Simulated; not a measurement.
A trial structure of Ta3Si3N was built thus: random cell by space group and Wyckoff sites (R32, No. 155). Its size is a rough estimate.

```cif
data_structure
_symmetry_space_group_name_H-M 'R32:H'
_symmetry_Int_Tables_number 155
_cell_length_a 5.9002
_cell_length_b 5.9002
_cell_length_c 11.3068
_cell_angle_alpha 90.000
_cell_angle_beta 90.000
_cell_angle_gamma 120.000
_cell_volume 340.88
loop_
_atom_site_label
_atom_site_type_symbol
_atom_site_symmetry_multiplicity
_atom_site_Wyckoff_symbol
_atom_site_fract_x
_atom_site_fract_y
_atom_site_fract_z
_atom_site_occupancy
Ta1 Ta 9 e 0.73199 0.66667 0.16667 1
Si1 Si 9 d 0.10161 0.33333 0.33333 1
N1 N 3 b 0.33333 0.66667 0.16667 1
```

These are results of an electronic-structure code, DFT PBE, scalar-relativistic, plane waves, PAW, not measurements. Cutoff 420 eV, Gaussian smearing, Γ-centred meshes. Cell and atoms relax first on a coarse mesh, the cell is then made exact in the group found at 0.06 to 0.08 Å, and last on a converged mesh; the steps can't lower the symmetry of their start. No spin polarisation.

A guess keeps its type if space group and coordination stay and the shape of the cell changes little (axis ratios within about 15 %, angles within 6°); the volume may change.

**Question.** Does it keep its structure type, or change into something else?

**Answer.** It doesn't keep its type. The symmetry stays R32 (No. 155). The volume per atom shrinks by 4.5 %, from 16.2 to 15.5 Å³. The shortest distance goes from 2.07 Å (Ta–Si) to 2.02 Å (Ta–N). The ratio c/a of the conventional cell changes by a factor of 0.96. Counting neighbours within 15 % of an atom's shortest distance, the start has N 9, Si 2, Ta 3 and the end N 3, Si 8, Ta 1. In detail, at the end around Ta lie 1 N at 2.02 Å and 6 Si at 2.61–2.73 Å; around Si lie 6 Ta at 2.61–2.73 Å and 2 N at 2.69 Å; around N lie 3 Ta at 2.02 Å and 6 Si at 2.69 Å.

```yaml
crystal:
  lattice:
    - [2.94088, 1.69792, 3.62196]
    - [-2.94088, 1.69792, 3.62196]
    - [0.00000, -3.39584, 3.62196]
  atoms:
    - { symbol: Ta, position: [0.84324, 0.15676, 0.50000] }
    - { symbol: Ta, position: [0.50000, 0.84324, 0.15676] }
    - { symbol: Ta, position: [0.15676, 0.50000, 0.84324] }
    - { symbol: Si, position: [0.67551, 0.32449, 0.00000] }
    - { symbol: Si, position: [0.00000, 0.67551, 0.32449] }
    - { symbol: Si, position: [0.32449, 0.00000, 0.67551] }
    - { symbol: N, position: [0.50000, 0.50000, 0.50000] }
```

The last run used a 6×6×6 mesh for its 7-atom cell and Gaussian smearing of 0.10 eV. Spin–orbit coupling, which can matter for Ta, is left out. A structure relaxed within its symmetry needn't be a true minimum. Another cell of the same search, in R3m, lies 215 meV/atom lower, so this cell isn't the stable form at this level.

Wall times with 7 atoms in the input, where recorded: PBE single point (2 runs), 38 to 39 s each; PBE cell relaxation (3 runs), 35 to 60 s each. They ran on one thread of Intel Xeon Platinum 8259CL (Skylake/Cascade Lake). Launch command: `dft run input.yaml --threads 1 --pin off --max-ram 2560MiB --backend cpu --events-out ev --progress --plain --runs-dir out`. This isn't a like-for-like benchmark. The hosts were shared, and the program was a development build.
